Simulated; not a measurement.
BiS2 on the sites of MoS2 (No. 164): a relaxation of cell and atoms in a plane-wave code (r2SCAN+rVV10). It starts from the PBEsol minimum.

```yaml
crystal:
  lattice:
    - [3.8983376917, 0.0, 0.0]
    - [-1.9491688459, 3.3760594736, 0.0]
    - [0.0, 0.0, 10.8363389939]
  atoms:
    - { symbol: Bi, position: [0.6666666667, 0.3333333333, 0.2500013389] }
    - { symbol: Bi, position: [0.3333333333, 0.6666666667, 0.7499986611] }
    - { symbol: S, position: [0.3333333333, 0.6666666667, 0.4024061276] }
    - { symbol: S, position: [0.6666666667, 0.3333333333, 0.9024063571] }
    - { symbol: S, position: [0.3333333333, 0.6666666667, 0.0975936429] }
    - { symbol: S, position: [0.6666666667, 0.3333333333, 0.5975938724] }
kpoints:
  mp_grid: { grid: [12, 12, 2] }
hamiltonian:
  xc: r2scan
  dispersion: rvv10
scf:
  occupations: { method: fermi_dirac, width: 0.03 }
relax:
  f_tol: 0.01
  cell: {}
  max_steps: 120
```

The trajectory has 5 recorded frames, each with fractional positions and then forces in eV/Å along x, y and z. The last, and any step after a large change of cell, is solved on a basis re-selected at its cell; pressure is positive in compression.

Step 1: energy 0.0 meV/atom from step 1, largest force component 0.047 eV/Å, pressure +1.23 GPa; a = 3.898 Å, b = 3.898 Å, c = 10.836 Å, α = 90.00°, β = 90.00°, γ = 120.00°
```
Bi 0.6667 0.3333 0.2500     0.000   0.000   0.000
Bi 0.3333 0.6667 0.7500     0.000   0.000   0.000
S  0.3333 0.6667 0.4024     0.000   0.000  -0.047
S  0.6667 0.3333 0.9024     0.000   0.000  -0.047
S  0.3333 0.6667 0.0976     0.000   0.000   0.047
S  0.6667 0.3333 0.5976     0.000   0.000   0.047
```

Problem. How does the relaxation go on, and where does it end?

Solution.
Step 2: energy -2.5 meV/atom from step 1, largest force component 0.042 eV/Å, pressure -0.89 GPa; a = 3.914 Å, b = 3.914 Å, c = 11.180 Å, α = 90.00°, β = 90.00°, γ = 120.00°
```
Bi 0.6667 0.3333 0.2500     0.000   0.000   0.000
Bi 0.3333 0.6667 0.7500     0.000   0.000   0.000
S  0.3333 0.6667 0.3994     0.000   0.000  -0.042
S  0.6667 0.3333 0.8994     0.000   0.000  -0.042
S  0.3333 0.6667 0.1006     0.000   0.000   0.042
S  0.6667 0.3333 0.6006     0.000   0.000   0.042
```

Step 3: energy -3.7 meV/atom from step 1, largest force component 0.009 eV/Å, pressure -0.05 GPa; a = 3.901 Å, b = 3.901 Å, c = 11.089 Å, α = 90.00°, β = 90.00°, γ = 120.00°
```
Bi 0.6667 0.3333 0.2500     0.000   0.000   0.000
Bi 0.3333 0.6667 0.7500     0.000   0.000   0.000
S  0.3333 0.6667 0.4000     0.000   0.000   0.009
S  0.6667 0.3333 0.9000     0.000   0.000   0.009
S  0.3333 0.6667 0.1000     0.000   0.000  -0.009
S  0.6667 0.3333 0.6000     0.000   0.000  -0.009
```

Step 4: energy -3.7 meV/atom from step 1, largest force component 0.002 eV/Å, pressure 0.00 GPa; a = 3.899 Å, b = 3.899 Å, c = 11.081 Å, α = 90.00°, β = 90.00°, γ = 120.00°
```
Bi 0.6667 0.3333 0.2500     0.000   0.000   0.000
Bi 0.3333 0.6667 0.7500     0.000   0.000   0.000
S  0.3333 0.6667 0.4002     0.000   0.000   0.002
S  0.6667 0.3333 0.9002     0.000   0.000   0.002
S  0.3333 0.6667 0.0998     0.000   0.000  -0.002
S  0.6667 0.3333 0.5998     0.000   0.000  -0.002
```

Step 5: energy -3.8 meV/atom from step 1, largest force component 0.002 eV/Å, pressure 0.00 GPa; a = 3.899 Å, b = 3.899 Å, c = 11.081 Å, α = 90.00°, β = 90.00°, γ = 120.00°
```
Bi 0.6667 0.3333 0.2500     0.000   0.000   0.000
Bi 0.3333 0.6667 0.7500     0.000   0.000   0.000
S  0.3333 0.6667 0.4002     0.000   0.000   0.002
S  0.6667 0.3333 0.9002     0.000   0.000   0.002
S  0.3333 0.6667 0.0998     0.000   0.000  -0.002
S  0.6667 0.3333 0.5998     0.000   0.000  -0.002
```

In 4 steps the volume changed by +2.3 %; between the first SCF and the last, each on a basis chosen for its cell, the energy fell by 3.8 meV an atom. Final cell: it is hexagonal, P6_3/mmc (No. 194); a = 3.899 Å, c = 11.081 Å in the conventional setting, 24.32 Å³ an atom. Around Bi lie 6 S at 2.80 Å; around S lie 3 Bi at 2.80 Å.

Run as `dft run input.yaml --threads 2 --pin off --max-ram 2211MiB --backend cpu --events-out ev --progress --plain --runs-dir out`.

Problem. What wall time did it need on 2 threads of Arm Neoverse V1, on a shared host, and what peak of host memory did it reach?

Solution. About 73 s, with a peak of 0.96 GiB.

Simulation only: spin-unpolarised, and no claim that this is the phase found in nature.

Where bands overlap the cell is a metal at that level, and these k meshes limit energies, forces and stress. Overlaps of a few tenths of an eV in semilocal functionals can be an artefact that a hybrid or GW lifts.
